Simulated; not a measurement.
A single-point calculation of B4Sb3As, ordered on the zincblende lattice with 8 atoms a cell with the program, at the level HSE06. The cell was relaxed beforehand with r2SCAN.

```yaml
crystal:
  lattice:
    - [-2.5675534512, 2.5675534512, 5.1281903565]
    - [2.5675534512, -2.5675534512, 5.1281903565]
    - [2.5675534512, 2.5675534512, -5.1281903565]
  atoms:
    - { symbol: As, position: [0.0, 0.0, 0.0] }
    - { symbol: B, position: [0.6456946505, 0.6456946505, 0.5310836311] }
    - { symbol: Sb, position: [0.25, 0.75, 0.5] }
    - { symbol: B, position: [0.8853889806, 0.3543053495, 0.0] }
    - { symbol: Sb, position: [0.5, 0.5, 0.0] }
    - { symbol: B, position: [0.1146110194, 0.1146110194, 0.4689163689] }
    - { symbol: Sb, position: [0.75, 0.25, 0.5] }
    - { symbol: B, position: [0.3543053495, 0.8853889806, 0.0] }
kpoints:
  mp_grid: { grid: [4, 4, 4] }
  band_path:
    path:
      - [0.0, 0.0, 0.0]
      - [0.0, 0.0, 0.5]
      - [0.25, 0.25, 0.25]
      - [0.0, 0.5, 0.0]
      - [0.5, 0.5, -0.5]
      - [0.312668705, 0.687331295, -0.312668705]
      - [-0.312668705, 0.312668705, 0.312668705]
      - [-0.12533741, 0.12533741, 0.5]
      - [0.5, 0.5, -0.12533741]
      - [0.148438, 0.148438, -0.148438]
    npoints: 1
hamiltonian:
  xc: hse06
scf:
  occupations: { method: fixed }
  n_extra_bands: 6
output:
  forces: true
  stress: true
  eigenvalues: true
```

Some lines of the output have been replaced by numbered gaps.
```
scf.n_extra_bands = 6 over 36 filled bands (N_el = 72.0): the run solves 42 bands
Pseudopotential: As, paw, valence charge 15, recommended cutoff 420 eV (normal)
Pseudopotential: B, paw, valence charge 3, recommended cutoff 420 eV (normal)
Pseudopotential: Sb, paw, valence charge 15, recommended cutoff 420 eV (normal)
Functional definition: HSE06
Crystal: 8 atoms, lattice volume = 135.227 Å³
Basis set: ecut = 420 eV, 2665 PW (Γ)
[1]
Exchange kernel: α = 0.2500, screened, ω = 0.2079 Å⁻¹, Wigner–Seitz truncation, v(0) = 1046.0546 eV·Å³, q-mesh 4×4×4
hybrid outer 1: dexx = +1.883e-2 eV, tail = 1.21e-4 eV
hybrid outer 2: dexx = +1.323e-6 eV, tail = 3.14e-8 eV, Δε = 1.58e-3 eV, ΔF = 2.26e-4 eV/Å
Free energy (F): -24945.698996 eV
Fermi energy:    10.344816 eV
--- Per-component energies (eV) ---
  E_band       = -806.214787
  E_kinetic    = 912.259733
  E_local      = -6528.581756
  E_nonlocal   = 468.948691
  E_hartree    = 3146.633120
  E_xc         = -500.970269
  E_vxc        = -418.366321
  E_exx        = -204.440276
  E_paw        = -15817.831789
  E_vpaw       = -1124.858969
  E_ewald      = -6420.981904
  E_core_change = -0.734538
--- Forces (eV/Å), atoms counted from 1 ---
[2]
--- Stress (GPa, compression-positive) ---
       -1.376131       0.000000       0.000000
        0.000000      -1.376131       0.000000
        0.000000       0.000000      -1.440609
  P = ⅓ Tr σ = -1.3976 GPa (-13.976 kbar)
--- Band table (eV; the first three rows and the last of 13) ---
  k-point 0: bands = […, 5.3346, 6.3113, 6.3113, 10.3124, 10.3448, 10.3448, 11.7049, 12.2986, 14.0756, 14.0756, …]
  k-point 1: bands = […, 6.6881, 6.9136, 7.3326, 7.4864, 8.2288, 9.8859, 12.5223, 14.1102, 14.6344, 14.6366, …]
  k-point 2: bands = […, 7.8437, 8.2082, 8.4656, 8.6856, 8.8041, 8.8890, 12.6051, 13.3095, 13.7133, 14.3619, …]
  k-point 12: bands = […, 6.4868, 6.7521, 7.5266, 7.5266, 7.9678, 7.9678, 11.7808, 11.7808, 12.2208, 12.3402, …]
```

Q: Give the withheld lines. They hold the forces, the symmetry found.

A:
```
[1]
Symmetry: 8 space group operations
Space group: I-42m (ITA 121)
[2]
  atom   1  As      0.00000      0.00000      0.00000
  atom   2  B     -0.01790    -0.01790    -0.01219
  atom   3  Sb      0.00000      0.00000      0.00000
  atom   4  B       0.01790    -0.01790      0.01219
  atom   5  Sb      0.00000      0.00000      0.00000
  atom   6  B       0.01790      0.01790    -0.01219
  atom   7  Sb      0.00000      0.00000      0.00000
  atom   8  B     -0.01790      0.01790      0.01219
```

With HSE06 the valence top lies at Γ and the conduction bottom at Γ–M (0.30 of the way from Γ), 1.34 eV higher; the smallest vertical gap, at Γ, is 1.36 eV. Least and direct gap differ so little that the kind isn't settled. At this geometry HSE06 finds -1.4 GPa, compression counted positive: its own equilibrium volume is smaller. (The program warns that its thresholds are loose for a hybrid's stress.) The largest force is 0.03 eV/Å.

Command: `dft run input.yaml --threads 4 --pin off --max-ram 6451MiB --backend cpu --events-out ev --progress --plain --runs-dir out`. It took 6.1 min on 4 threads of Intel(R) Xeon(R) Processor @ 2.50GHz (Skylake/Cascade Lake), on a shared host, load about 0.9 per core; peak host memory 2.6 GiB.

These are computed values for a spin-unpolarised cell that may be hypothetical; none is a measurement.

Spin-orbit coupling is left out, which matters wherever the heavy atoms make up the band edges.

The meshes of the hybrids are coarse, so their gaps aren't converged to the digits shown.
